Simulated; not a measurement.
**Energy, volume and coordination in TaH**

The calculation used DFT PBE, scalar-relativistic, plane waves, PAW. All cells share a 420 eV cutoff and Γ-centred k meshes spaced about 0.3 Å⁻¹ or finer (0.25 for metals, 2π included). No spin polarisation.

All energies are static (0 K, no zero-point motion). Rows are sorted by volume; energies count from the lowest form computed. Coordination counts H atoms around Ta (those within 1.25 times the shortest such distance or 1.15 times the sum of covalent radii, 1.27 where that leaves under three).

```
row                                 form    source  atoms  coordination  V (Å³/atom)  gap on mesh (eV)  ΔE (meV/atom)
  1                rock salt type, Fm-3m  invented      2          Ta 6         10.1                 0              ?
  2  anti-nickel arsenide type, P6_3/mmc  invented      4          Ta 6         10.1                 0            100
  3                                 Pnma  invented      8          Ta 4         10.3                 0             28
  4                                 Cccm  invented      4          Ta 4         10.3                 0              0
  5                                I-4m2  invented      2          Ta 4         10.4                 0              7
  6              zinc blende type, F-43m  invented      2          Ta 4         10.8                 0            131
```

The cell of row 1:

```
Ta H
1.0
     0.00000    2.15979    2.15979
     2.15979    0.00000    2.15979
     2.15979    2.15979    0.00000
Ta H
1 1
Direct
  0.00000 0.00000 0.00000
  0.50000 0.50000 0.50000
```

Q: How far above the lowest form does the open row lie?

A: 118 meV/atom, which puts it above row 2 and below row 6. Counting H atoms around Ta, row 1 has Ta 6 and the lowest form (row 4) has Ta 4.

An observed structure of this formula, if there is one, may be missing.

For metals, differences of a few meV/atom aren't resolved. Spin–orbit coupling, which can matter for Ta, is left out. With hydrogen, zero-point motion can shift such differences by 10 meV/atom or more. Cells relaxed within their symmetry can be saddle points. Some structure types and database cells were kept out of the candidates from the start, so a known form may be missing.

Wall time of the runs, where recorded: PBE cell relaxation (12 runs, 2 to 8 atoms), 3.5 to 78 s each on one thread; PBE phonon run, 19 min on 3 threads. They ran on AMD EPYC 7R43 (Zen 3). Launch command of the longest: `dft run input.yaml --threads 3 --pin off --max-ram 7680MiB --backend cpu --events-out ev --progress --plain --runs-dir out`. The times give a sense of scale, and aren't a controlled comparison. The hosts were shared, and the program was a development build.
